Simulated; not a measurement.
Put BeCd2S2 in P4/mmm (No. 123): Be on 1b; Cd on 1c and 1d; S on 2g.

These are results of DFT PBE, scalar-relativistic, plane waves, PAW, not measurements. Cutoff 420 eV, Γ-centred mesh, Gaussian smearing, no spin polarisation.

The zero of energy is the elements' standard structures at the same level; no fitted shifts are applied.

Task: Predict the relaxed structure.

Result:

Space group P4/mmm (No. 123). a = 3.703 Å, b = 3.703 Å, c = 7.027 Å, α = 90.00°, β = 90.00°, γ = 90.00°
| atom | site | symmetry | x | y | z |
| --- | --- | --- | --- | --- | --- |
| Be | 1b | 4/mmm | 0.0000 | 0.0000 | 0.5000 |
| Cd | 1c | 4/mmm | 0.5000 | 0.5000 | 0.0000 |
| Cd | 1d | 4/mmm | 0.5000 | 0.5000 | 0.5000 |
| S | 2g | 4mm | 0.0000 | 0.0000 | 0.7812 |

Around Be lie 2 S at 1.98 Å and 4 Cd at 2.62 Å; Cd on its first site is surrounded by 8 S at 3.04 Å and 6 Cd at 3.51–3.70 Å; around Cd on its second site lie 4 Be at 2.62 Å, 8 S at 3.28 Å and 6 Cd at 3.51–3.70 Å; around S lie 1 Be at 1.98 Å and 4 Cd at 3.04 Å. Another local minimum with the same sites may exist.

Task: And its energy and gap?

Result: The energy over the elements is −0.07 eV/atom and the gap on the 10×10×6 mesh of the 5-atom cell is 0 eV (a metal).

The last run used Gaussian smearing of 0.10 eV. The reference form of S is held partly by dispersion forces, which this level lacks. A structure relaxed within its symmetry needn't be a true minimum. Another cell of BeCd2S2 relaxed alike, in P6_3/mmc, lies 116 meV/atom lower, so this cell isn't the stable form at this level.

Wall time of the runs, where recorded: PBE single point (5 atoms), 3.4 s; PBE cell relaxation (4 runs, 5 to 10 atoms), 20 to 74 s each. They ran on one thread of Intel Xeon Platinum 8259CL (Skylake/Cascade Lake). Launch command: `dft run input.yaml --threads 1 --pin off --max-ram 2560MiB --backend cpu --events-out ev --progress --plain --runs-dir out`. Each time covers all that its run computed. The hosts were shared, and the program was a development build.
